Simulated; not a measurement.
Notes on Tl₂HgGeSe₄

```xyz
8
Lattice="-3.9849 3.9849 3.3645 3.9849 -3.9849 3.3645 3.9849 3.9849 -3.3645" Properties=species:S:1:pos:R:3 pbc="T T T"
Tl    0.0000    3.9849    0.0000
Tl    3.9849    0.0000    0.0000
Hg    0.0000    0.0000    3.3645
Ge    0.0000    0.0000    0.0000
Se    1.3942    1.3942    5.2135
Se    1.3942   -1.3942    1.5155
Se    2.5906    2.5906    1.8490
Se   -1.3942    1.3942    1.5155
```

Method: r2SCAN, no spin polarisation; PAW, plane waves to 500 eV, 5×5×5 Γ-centred mesh, gaussian occupations (width 0.0227 eV), atoms fixed.

Question: What is the band gap?

Answer: The gap is 0.61 eV, indirect (the least direct gap found is 0.65 eV). A semilocal functional usually gives too small a gap.

Question: Is it stable against the elements?

Answer: -0.38 eV an atom against the elements' usual phases (free molecules for gases, crystals otherwise, with no correction for O₂ or N₂), so it is bound against them; other compounds may still compete. Relaxing would lower it.

Question: What do density and ELF say about some of the short contacts?

Answer: Ge–Se at 2.49 Å: least valence density 0.51 e/Å³ and ELF 0.66 there, a shared, covalent-like contact. Hg–Se at 2.70 Å: least valence density 0.38 e/Å³ and ELF 0.33 there. Tl–Se at 3.31 Å: least valence density 0.13 e/Å³ and ELF 0.13 there, a closed-shell (ionic or weak) contact. These are pseudo-fields; inside the PAW spheres they differ from the all-electron ones.

Question: Is the cell too large or too small?

Answer: The pressure is -0.4 GPa (compression positive), so with the atoms held at these fractions the cell is close to zero pressure; the forces are large, so a full relaxation may end otherwise.

Question: What is the character of the valence top and the conduction bottom?

Answer: Within 0.7 eV of the edges, the states project mainly on Se p (73 %) and Tl s (20 %) below the gap and on Se p (53 %) and Ge s (21 %) above it.

Question: Which element gives electrons and which takes them?

Answer: Bader charges in e: Tl +0.57, Hg +0.42, Ge +0.92, Se -0.62. In the mean Ge gives up most and Se takes most.

Question: Where is the largest force?

Answer: The largest is on Se6 (and as large on other atoms): 0.93 eV/Å, components (-0.55, 0.55, -0.52). It makes 4° with the line to a nearest neighbour, Ge4 at 2.49 Å, pointing towards it.

Origin: a known structure type with other elements, at an estimated volume, so it need not be a known compound. Caveats: no spin-orbit coupling, which can shift this gap by tenths of an eV.

Run time: the run behind this (8 atoms in its input) took 2.6 min of wall time on one thread (processor not recorded). The program was a development build.
